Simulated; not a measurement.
Write the native input for the program that does the following.

```yaml
Task: single point
Functional: PBEsol
Potentials_or_basis: built-in PAW
Cutoff: "420 eV (not typed: the program's choice for these potentials)"
k_mesh: 5 × 5 × 5
Occupations: gaussian, width 0.05 eV
Spin: collinear spin, random start
Starting_moments: "[0.12, 0.0, 0.0] μB"
Hubbard_terms: Pd d U = 7 eV
Hubbard_projectors: ortho-atomic (the default)
Double_counting: fll (the default)
```

The system is Te2Pd.

```
Pd Te
1.0
     0.00000    3.33749    3.33749
     3.33749    0.00000    3.33749
     3.33749    3.33749    0.00000
Pd Te
1 2
Direct
  0.00000 0.00000 0.00000
  0.25000 0.25000 0.25000
  0.75000 0.75000 0.75000
```

Measurements of this composition are mostly on another form, of space group No. 164.

The input as run:

input.yaml

```yaml
crystal:
  lattice:
    - [0.0, 3.33748988, 3.33748988]
    - [3.33748988, 0.0, 3.33748988]
    - [3.33748988, 3.33748988, 0.0]
  atoms:
    - { symbol: Pd, position: [0.0, 0.0, 0.0], spin: 0.12 }
    - { symbol: Te, position: [0.25, 0.25, 0.25] }
    - { symbol: Te, position: [0.75, 0.75, 0.75] }
hamiltonian:
  xc: pbesol
  pseudopotentials: { kind: paw }
  hubbard: { sites: [{ species: Pd, l: d, u_eff: 7.0 }] }
magnetization:
  spin_polarized: true
kpoints:
  mp_grid: { grid: [5, 5, 5] }
scf:
  occupations: { method: gaussian, width: 0.05 }
output:
  forces: true
  stress: true
  eigenvalues: true
```

Potentials or basis: built-in PAW.

Run with:

```bash
$ dft run input.yaml --threads 2 --pin off --max-ram 5632MiB --backend cpu --events-out ev --progress --plain --runs-dir out
```

Results of the run:

| Item | Value |
| --- | --- |
| Pressure | -0.1 GPa |
| Band gap on the k mesh | none (metal or under the smearing width) |
| Net moment | 0.00 μB per cell |
| Absolute moment | 0.00 μB per cell |

Caveat: the magnetic or orbital state may not be the lowest; the PAW data sets come from PBE, with cores solved anew for the run's functional, which leaves a small shift of forces and pressure; the U is typed as a test and isn't derived for this compound; the starting moments weren't kept.

Wall time 3.3 s on 2 threads of Arm Neoverse V1 (shared host), peak memory 0.36 GiB.
